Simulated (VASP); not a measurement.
Wanted: the native input for a VASP 6.6.1 run.

```
Task                   : work function
Functional             : LDA
Potentials or basis    : VASP PAW LDA potentials, release 64 (Pb_d, S)
Cutoff                 : 520 eV
k mesh                 : 6 × 5 × 1
Occupations            : gaussian, width 0.03 eV
Spin                   : no spin polarisation
Dipole correction      : yes
Further INCAR settings : ALGO = Normal; EDIFF = 1e-06
```

The structure of PbS lies in POSCAR:

```
PbS                                     
1.0
    4.1361503600      0.0000000000      0.0000000000
    0.0000000000      5.8494000000      0.0000000000
    0.0000000000      0.0000000000     28.4765733500
  Pb              S             
     8     8
Direct
     0.0000000000000000    0.0000000000000000    0.2470128429636682
     0.5000000000000000    0.5000000000000000    0.3124990173484752
     0.0000000000000000    0.0000000000000000    0.3925040913708395
     0.5000000000000000    0.5000000000000000    0.4612097831357881
     0.0000000000000000    0.0000000000000000    0.5387867468642163
     0.5000000000000000    0.5000000000000000    0.6074959086291606
     0.0000000000000000    0.0000000000000000    0.6874975126515218
     0.5000000000000000    0.5000000000000000    0.7529871570363320
     0.0000000000000000    0.5000000000000000    0.2494031257658776
     0.5000000000000000    0.0000000000000000    0.3097718841032500
     0.0000000000000000    0.5000000000000000    0.3951102622826955
     0.5000000000000000    0.0000000000000000    0.4586803484580253
     0.0000000000000000    0.5000000000000000    0.5413161815419790
     0.5000000000000000    0.0000000000000000    0.6048897377173044
     0.0000000000000000    0.5000000000000000    0.6902246458967469
     0.5000000000000000    0.0000000000000000    0.7505968742341222
```

The cell was built by a generator and needn't be a form met in nature.

The input as run:

INCAR

```
SYSTEM = PbS
  PREC = Accurate
  ENCUT = 520
  EDIFF = 1E-6
  ISMEAR = 0
  SIGMA = 0.03
  LREAL = .FALSE.
  LASPH = .TRUE.
  NELM = 80
  ALGO = Normal
  ISIF = 2
  LWAVE = .FALSE.
  LCHARG = .TRUE.
  LDIPOL = .TRUE.
  IDIPOL = 3
  DIPOL = 0.5 0.5 0.500
  GGA = CA
  LVHAR = .TRUE.
  LVACPOTAV = .TRUE.
  KPAR = 4
```

KPOINTS

```
Automatic mesh
0
G
  6 5 1
  0 0 0
```

Potentials or basis: VASP PAW LDA potentials, release 64 (Pb_d, S).

The run is started by

```sh
$ cat potpaw_LDA.64/Pb_d/POTCAR potpaw_LDA.64/S/POTCAR > POTCAR
$ mpirun -np 4 vasp_std > vasp.out
```

Results of the run:

| Quantity | Value |
| --- | --- |
| Largest force | 0.005 eV/Å |
| Band gap on the k mesh | 0.69 eV, direct |
| Ionisation potential of the upper face | 4.70 eV |

Caveat: spin-orbit coupling is left out, which as a rule narrows the gap of such compounds by several tenths of an eV.

Wall time 4.9 min on 4 MPI ranks on Intel(R) Xeon(R) 6975P-C (Granite Rapids), with other jobs on the host, peak memory 0.85 GiB a rank.
